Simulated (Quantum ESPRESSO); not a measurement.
CrN:

```
CELL_PARAMETERS angstrom
2.60648 0.00000 0.00000
0.00000 2.60648 0.00000
0.00000 0.00000 2.60648
ATOMIC_POSITIONS crystal
Cr 0.00000 0.00000 0.00000
N 0.50000 0.50000 0.50000
```

The cell comes from a database or a generator and needn't be the stable form of this composition.

| Property | Result |
| --- | --- |
| Program | Quantum ESPRESSO 7.5 |
| Task | Wannier functions |
| Functional | LDA |
| Potentials or basis | PseudoDojo 0.4.1 SR LDA standard |
| Cutoff | 1279 eV |
| Density cutoff | 5116 eV |
| k mesh | 8 × 8 × 8 |
| Occupations | fermi-dirac, width 0.05 eV |
| Spin | collinear spin, ferromagnetic start |
| Starting moments | [3.0, 0.0] μB |
| Form of the LDA correlation | PW92 |
| Mixing beta | 0.3 |
| Most SCF iterations | 120 |
| SCF threshold | 4e-10 Ry |
| k mesh for the Wannier functions | 6 × 6 × 6 |
| Projections | Cr spd, N sp |

Start: atomic projections with disentanglement, frozen window up to 1.0 eV over the reference level; the lowest 4 bands are left out. The reference level is the Fermi level, or the middle of the gap.

Q: With atomic projections with disentanglement, how many functions result, how localised are they, and how well do they interpolate the bands?

A: 26 functions with spreads from 0.42 to 0.99 Å², 18.8 Å² in all; they miss the direct bands by 6 meV (root mean square).

Spin up: Wannier functions:
| function | nearest atom | distance (Å) | spread (Å²) | on-site energy from the reference level (eV) |
| --- | --- | --- | --- | --- |
| 1 | 1 Cr | 0.00 | 0.55 | -0.68 |
| 2 | 1 Cr | 0.61 | 0.99 | 7.83 |
| 3 | 1 Cr | 0.61 | 0.99 | 7.83 |
| 4 | 1 Cr | 0.61 | 0.99 | 7.85 |
| 5 | 1 Cr | 0.00 | 0.55 | -0.37 |
| 6 | 1 Cr | 0.61 | 0.99 | 7.86 |
| 7 | 1 Cr | 0.61 | 0.99 | 7.85 |
| 8 | 1 Cr | 0.00 | 0.55 | -0.37 |
| 9 | 1 Cr | 0.61 | 0.99 | 7.85 |
| 10 | 2 N | 0.32 | 0.46 | -2.64 |
| 11 | 2 N | 0.32 | 0.46 | -2.56 |
| 12 | 2 N | 0.32 | 0.46 | -2.56 |
| 13 | 2 N | 0.32 | 0.46 | -2.56 |
Spin down: Wannier functions:
```
function  nearest atom  distance (Å)  spread (Å²)  on-site energy from the reference level (eV)
       1          1 Cr          0.54         0.88                                          6.04
       2          1 Cr          0.60         0.93                                          7.32
       3          1 Cr          0.62         0.95                                          7.82
       4          1 Cr          0.60         0.93                                          7.28
       5          1 Cr          0.03         0.58                                          0.62
       6          1 Cr          0.58         0.93                                          7.14
       7          1 Cr          0.61         0.95                                          7.65
       8          1 Cr          0.03         0.58                                          0.62
       9          1 Cr          0.58         0.94                                          7.17
      10           2 N          0.32         0.42                                         -2.51
      11           2 N          0.32         0.43                                         -2.45
      12           2 N          0.32         0.43                                         -2.46
      13           2 N          0.32         0.43                                         -2.44
```

Parts of the spread (Å²): spin up: invariant 7.45, diagonal 0.003, off-diagonal 1.99, total 9.45; spin down: invariant 7.40, diagonal 0.002, off-diagonal 1.96, total 9.36. Against the direct bands the interpolation misses by 6 meV (root mean square) and 44 meV at most, for states up to 1 eV over the reference level.

Caveat: the Wannier minimisation didn't converge; a cell with one magnetic atom can't hold antiferromagnetic order, which such compounds often take.

Cost: the Quantum ESPRESSO run behind this (2 atoms in its input) took 5.4 min of wall time on one thread of Intel Xeon Platinum 8559C (Emerald Rapids). The host was shared, so the time is rough.
